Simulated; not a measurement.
Ta3W on several prototypes, a ranking of structure types by relaxed energy

With the DFT code, driven from Python.

Run as a notebook:

```python
from dataclasses import dataclass

import dft as az
import numpy as np
import spglib
```

```python
@dataclass
class Settings:
    tolerance: float = 1e-07
    extra_bands: int = 12
    xc: str = "r2scan"
    k_spacing: float = 0.26
    occupations: str = "gaussian"
    width_ev: float = 0.05
```

```python
opts = Settings()


def reo3(A, B, a):
    return (
        az.Lattice.cubic(a)
        .space_group(221)
        .atom(A, [0, 0, 0])
        .atom(B, [0.5, 0, 0])
    )
```

```python
def cu3au(first, second, a):
    return (
        az.Lattice.cubic(a)
        .space_group(221)
        .atom(first, [0, 0, 0])
        .atom(second, [0, 0.5, 0.5])
    )
```

```python
def fe3al(A, B, a):
    return (
        az.Lattice.fcc(a)
        .space_group(225)
        .atom(A, [0, 0, 0])
        .atom(B, [0.5, 0.5, 0.5])
        .atom(B, [0.25, 0.25, 0.25])
        .primitive()
    )
```

```python
def ground_state(name, crystal):
    calc = (
        crystal.calculation()
        .scf(tolerance=opts.tolerance, extra_bands=opts.extra_bands, lower_state_search="off")
        .functional(opts.xc)
        .pseudopotentials("nc")
        .kpoints(spacing=opts.k_spacing)
        .occupations(opts.occupations, width=opts.width_ev)
        .stress()
        .band_table()
    )
    calc = calc.relax(force_tolerance=0.03, cell=True)
    return calc.run(threads=1)
```

```python
def space_group(outcome):
    sites = outcome.report["lattice"]["sites"]
    kinds = sorted({site["symbol"] for site in sites})
    cell = (outcome.lattice.cell_ang, [site["position_frac"] for site in sites], [kinds.index(site["symbol"]) for site in sites])
    return spglib.get_spacegroup(cell, symprec=0.01)
```

```python
def pressure_gpa(outcome):
    return float(np.trace(outcome.report["stress_gpa"]) / 3)
```

```python
def volume_per_atom(outcome):
    return abs(np.linalg.det(outcome.lattice.cell_ang)) / len(outcome.lattice.sites)
```

```python
phases = {}
phases["ReO3"] = reo3("W", "Ta", 4.49)
phases["Cu3Au"] = cu3au("W", "Ta", 4.12)
phases["Fe3Al"] = fe3al("W", "Ta", 6.53)
```

```python
done = {}
for name, crystal in phases.items():
    try:
        done[name] = ground_state(name, crystal)
    except az.NonConvergedError as error:
        print(name, "did not converge:", str(error)[:120])

energy = {name: o.report["energy_sigma0_ev"] / len(o.lattice.sites) for name, o in done.items()}
lowest = min(energy.values())
rows = [(name, len(o.lattice.sites), 1000 * (energy[name] - lowest), space_group(o), pressure_gpa(o), volume_per_atom(o)) for name, o in done.items()]
rows.sort(key=lambda row: row[2])
print("     phase       atoms  dE (meV/atom)  space group     P (GPa)  V (A^3/atom)")
for row in rows:
    print(f"{str(row[0]):>10}  {row[1]:10d}  {row[2]:13.1f}  {str(row[3]):>11}  {row[4]:10.2f}  {row[5]:12.3f}")
print("lowest in energy:", rows[0][0])
```

    DeckWarning: basis.ecutwfc = 1220 eV, auto-derived from the records' recommended cutoffs: set by W (normal level)
    DeckWarning: relax.cell: scf.convergence.dr2_threshold = 1e-7 eV (the SCF's general default) is looser than the 4e-10 eV advised for a relaxation that steers and ends on the stress (1e-10 eV for each atom of the cell: 4). What an SCF threshold leaves in a [...]
         phase       atoms  dE (meV/atom)  space group     P (GPa)  V (A^3/atom)
         Fe3Al           4            0.0  Fm-3m (225)        0.00        17.403
         Cu3Au           4          366.6  Pm-3m (221)        0.00        17.994
          ReO3           4         2485.1  Pm-3m (221)        0.00        29.384
    lowest in energy: Fe3Al

Reading the output:
- The settings weren't tested for convergence.
- Such functionals run on norm-conserving files made under PBE, which can move pressures by some GPa.
- Pressure is positive in compression.
- Spin-orbit coupling, which matters for elements this heavy, is left out.
- Warnings are shown shortened and without file and line.
- The cells are built on prototypes, so most aren't the phase found in nature. Rows bear the name of their start, and a relaxation keeps or raises the symmetry. Differences under about 40 meV an atom lie within the error of mesh and functional.
- Finished in 6.3 min on 1 thread of Intel(R) Xeon(R) Platinum 8375C CPU @ 2.90GHz (Ice Lake), with other jobs on the host, peak memory 1.6 GiB.
